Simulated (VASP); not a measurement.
# Al₃₁N₃₁O: zero-field splitting by spin-spin coupling

Al₃₁N₃₁O, defect, 63 atoms in the cell. PBE, spin-spin zero-field splitting; PAW potentials Al, N, O (PBE set).

Spin moment (muB): 2.

## Input

INCAR.step1:
```
ALGO = Normal
EDIFF = 1E-6
EDIFFG = -0.01
ENCUT = 450
GGA = PE
IBRION = 2
ISMEAR = 0
ISPIN = 2
ISYM = 0
LASPH = T
LCHARG = F
LMAXMIX = 4
LORBIT = 11
LREAL = Auto
LWAVE = T
MAGMOM = 0.0317 0.0317 0.0317 0.0317 0.0317 0.0317 0.0317 0.0317 0.0317 0.0317 0.0317 0.0317 0.0317 0.0317 0.0317 0.0317 0.0317 0.0317 0.0317 0.0317 0.0317 0.0317 0.0317 0.0317 0.0317 0.0317 0.0317 0.0317 0.0317 0.0317 0.0317 0.0317 0.0317 0.0317 0.0317 0.0317 0.0317 0.0317 0.0317 0.0317 0.0317 0.0317 0.0317 0.0317 0.0317 0.0317 0.0317 0.0317 0.0317 0.0317 0.0317 0.0317 0.0317 0.0317 0.0317 0.0317 0.0317 0.0317 0.0317 0.0317 0.0317 0.0317 0.0317
NBANDS = 151
NELM = 200
NSW = 80
NUPDOWN = 2
PREC = Accurate
SIGMA = 0.01
```

INCAR.step2, as INCAR.step1 but for:
```
- EDIFFG = -0.01
- IBRION = 2
- ISYM = 0
- LREAL = Auto
- LWAVE = T
- NSW = 80
+ LREAL = F
+ LWAVE = F
+ ISYM = 3
+ LDMATRIX = T
+ PRECFOCK = Fast
```

KPOINTS:
```
k-points
0
Gamma
  1 1 1
```

POSCAR.step1:
```
Al31N31O
1.0
    8.8000000000      0.0000000000      0.0000000000
    0.0000000000      8.8000000000      0.0000000000
    0.0000000000      0.0000000000      8.8000000000
Al N O
31 31 1
Direct
   -0.0011301000      0.2491004800      0.2489538600
    0.2505111500     -0.0023152500      0.2514072000
    0.2494490900      0.2491096300      0.0003857400
    0.0011734300      0.0003893000      0.5011963000
    0.0001526800      0.2513973200      0.7514149500
    0.2498869600      0.0016354600      0.7501872000
    0.2500987400      0.2489528700      0.4996718400
    0.0008836200      0.4985083600      0.0007382100
    0.0003961500      0.7503154100      0.2474926200
    0.2498826800      0.5007366600      0.2491330100
    0.2501026200      0.7472976400      0.0007629500
   -0.0007527600      0.5009901800      0.4979059200
    0.0007866700      0.7497307500      0.7509177300
    0.2489480600      0.4992972100      0.7525482400
    0.2490568700      0.7491977000      0.4996857000
    0.4988380000      0.0013527900      0.0019602400
    0.4991998800      0.2480386000      0.2513317900
    0.7512595300      0.0009337000      0.2513142200
    0.7490141800      0.2498085300     -0.0015728500
    0.4983884500      0.0011148900      0.4992364600
    0.5025904200      0.2500843000      0.7492722400
    0.7509066900      0.0020468900      0.7505524200
    0.7486168800      0.2504215900      0.5015631800
    0.4994395000      0.4991208600      0.0011550500
    0.5001590500      0.7487471100      0.2495684700
    0.7491412900      0.5003366700      0.2501246400
    0.7513073300      0.7508064400     -0.0017767400
    0.5004624900      0.5010192400      0.5005180400
    0.5011705200      0.7493754800      0.7489195100
    0.7510569000      0.4987892400      0.7475459800
    0.7511651100      0.7491770600      0.4996522000
    0.1234113900      0.1234937200      0.1236856900
    0.1245901700      0.3754204500      0.3723888500
    0.3758547400      0.1236568200      0.3737882800
    0.3757702900      0.3749151900      0.1232540500
    0.1270961300      0.1240220200      0.6252810400
    0.1252271500      0.3766037800      0.8744821900
    0.3761455600      0.1241569400      0.8762751500
    0.3741329700      0.3745884000      0.6271545100
    0.1253601900      0.6251247300      0.1275477800
    0.1254106300      0.8740725700      0.3758348000
    0.3736571800      0.6262821800      0.3763704300
    0.3743489100      0.8742864800      0.1252005700
    0.1250160900      0.6238889900      0.6256455500
    0.3726796900      0.6245081100      0.8745409800
    0.3746894700      0.8753491200      0.6236045200
    0.6256687700      0.1247952800      0.1242611200
    0.6234467900      0.3736555600      0.3754094600
    0.8739047200      0.1250729500      0.3762068000
    0.8761734600      0.3767731800      0.1246633000
    0.6237668800      0.1261596900      0.6253518200
    0.6262772200      0.3750125600      0.8763586900
    0.8759618000      0.1258141100      0.8755721900
    0.8754519300      0.3752648100      0.6252567100
    0.6261252200      0.6244182000      0.1269723700
    0.6248792700      0.8761197500      0.3748974500
    0.8747197000      0.6273093700      0.3746484700
    0.8735486200      0.8741885400      0.1246395100
    0.6274490800      0.6252349500      0.6260621700
    0.6238618200      0.8754006900      0.8757630400
    0.8770473000      0.6242087800      0.8756857800
    0.8753438500      0.8738389600      0.6249778900
    0.1247006000      0.8723575400      0.8756803100
```

Commands (each step's output is kept before the next begins):
```
cat potpaw_PBE.64/Al/POTCAR potpaw_PBE.64/N/POTCAR potpaw_PBE.64/O/POTCAR > POTCAR
cp INCAR.step1 INCAR
cp POSCAR.step1 POSCAR
mpirun -np 4 vasp_gam > vasp.out
cp CONTCAR POSCAR
rm WAVECAR CHG
cp INCAR.step2 INCAR
mpirun -np 4 vasp_gam > vasp.out
```

## Result

- D (MHz): 2386
- D (cm^-1): 0.080
- E (MHz): 5

Limits: The spin-orbit part of D isn't included; other total spins weren't compared; the defect repeats every 8.8 Å, so neighbours still act on it.

VASP 6.6.1 took 739 s on 4 cores (AMD EPYC 7R13 (Zen 3)), a shared host.
